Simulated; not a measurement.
input.yaml

```yaml
crystal:
  lattice:
    - [0.0, 2.1305002391, 2.1305002391]
    - [2.1305002391, 0.0, 2.1305002391]
    - [2.1305002391, 2.1305002391, 0.0]
  atoms:
    - { symbol: As, position: [0.0, 0.0, 0.0] }
hamiltonian:
  xc: pbe
  pseudopotentials:
    kind: paw
    paw:
      As: "pseudopotentials/As.paw"
basis:
  ecutwfc: 420
  fft_grid_basis: typed
kpoints:
  mp_grid: { grid: [7, 7, 7], shift: [0, 0, 0] }
magnetization:
  spin_polarized: false
scf:
  occupations: { method: fermi_dirac, width: 0.1 }
```

Terminal output

```
Engine: dft, aarch64-unknown-linux-gnu
Pseudopotentials: kind: paw
Pseudopotential: As, paw, valence charge 15, recommended cutoff 420 eV (normal) 
Functional definition: PBE
  parameter kappa = 0.804
  parameter beta = 0.06672455060314922
  exchange = pbe_x(kappa = kappa, mu = beta*pi^2/3)
  correlation = pbe_c(beta = beta)
Crystal: 1 atoms, lattice volume = 19.341 Å³
Basis set: ecut = 420 eV, 339 PW (Γ)
Bands: 12, of which v1, the nominal top of the filled ones, is band 8 counted from 1 (7 counted from 0)
Symmetry: 48 space group operations
Space group: Fm-3m (ITA 225), of the structure as read, at distance tolerance 2.7e-5 Å
k-points: 20 of 343
Non-local potential: As, projectors of the file, l = 0: 2, l = 1: 2, l = 2: 3, l = 3: 1
PAW form: soft (Blöchl's): semilocal exchange-correlation on the pseudo side does not see the compensation charge
PAW one-centre angular grid: As, 590 points (default); XC on 64 Gauss nodes
Initial density: superposition of atomic densities (neutral atoms: chi_scale 0, normalization atom), corrected by the library's trained network
Initial wavefunctions: pseudopotential atomic-orbital guess
Functional: x = pbe(κ = 0.804, μ = 0.2195149727645171), c = pbe(β = 0.06672455060314922)
SCF iter   1: F=—  HF=-4855.589400 eV  |F-HF|=—  |Δ(HF+E_count)|=         —  Δρ=1.42e-3  dr2=2.10e-4  ethr=1.77e-3  ⟨swp⟩=5.1  Hψ=1417  notcnv=0
SCF iter   2: F=—  HF=-4855.589466 eV  |F-HF|=—  |Δ(HF+E_count)|=   6.62e-5  Δρ=8.59e-4  dr2=9.47e-5  ethr=1.40e-6  ⟨swp⟩=1.8  Hψ=438  notcnv=0
SCF iter   3: F=—  HF=-4855.589560 eV  |F-HF|=—  |Δ(HF+E_count)|=   9.42e-5  Δρ=2.47e-4  dr2=8.78e-6  ethr=6.32e-7  ⟨swp⟩=2.9  Hψ=376  notcnv=0
SCF iter   4: F=—  HF=-4855.589559 eV  |F-HF|=—  |Δ(HF+E_count)|=   1.69e-6  Δρ=9.88e-5  dr2=1.66e-6  ethr=5.85e-8  ⟨swp⟩=2.0  Hψ=379  notcnv=0
SCF iter   5: F=—  HF=-4855.589558 eV  |F-HF|=—  |Δ(HF+E_count)|=   4.25e-7  Δρ=5.58e-5  dr2=4.95e-7  ethr=1.11e-8  ⟨swp⟩=1.1  Hψ=234  notcnv=0
SCF iter   6: F=-4855.589558 eV  HF=-4855.589558 eV  |F-HF|=3.22e-8  |Δ(HF+E_count)|=   4.45e-8  Δρ=1.46e-5  dr2=3.79e-8  ethr=6.67e-10  ⟨swp⟩=1.3  Hψ=703  notcnv=0
SCF 1 converged in 6 iterations: F = -4855.589558 eV  dr2 = 3.79e-8
SCF converged after 6 iterations
Free energy (F): -4855.589558 eV
Harris-Foulkes:  -4855.589558 eV  (|F-HF|=3.22e-8)
Internal energy: -4855.551366 eV  (E = F + TS)
E sigma→0 (E₀):  -4855.570462 eV
Entropy (-TS):   -0.038193 eV (-38.193 meV/atom)
Fermi energy:    12.020377 eV
--- Per-component energies (eV) ---
  E_band       = -209.245308
  E_kinetic    = 101.700652
  E_local      = -1465.184652  (includes V_loc(G=0)·N_el)
  E_nonlocal   = -671.105644
  E_hartree    = 835.214414
  E_xc         = -79.141247
  E_vxc        = -79.074957  (∫ρ·V_xc dr)
  E_paw        = -1833.948092  (= ΣΔE_a)
  E_vpaw       = 233.982601  (= ΣTr[D̂ρ^β])
  E_aug_tail   = 0.000006  (compensation charges beyond the density's cutoff)
  E_ewald      = -1743.086802
  E_smearing   = -0.038193  (= −TS)
  E_closure    = 0.000000  (closes the sum)
  Σ components = -4855.589558   (vs F -4855.589558, Δ=0.00e0)
```

Launched by

```sh
dft run input.yaml --threads 4 --pin off --max-ram 8192MiB --backend cpu --events-out ev --progress --plain --runs-dir out
```

On 4 threads of Arm Neoverse V1 (shared host) this took about 0.24 s of wall time and 0.54 s of CPU time, with 0.24 GiB at the peak.
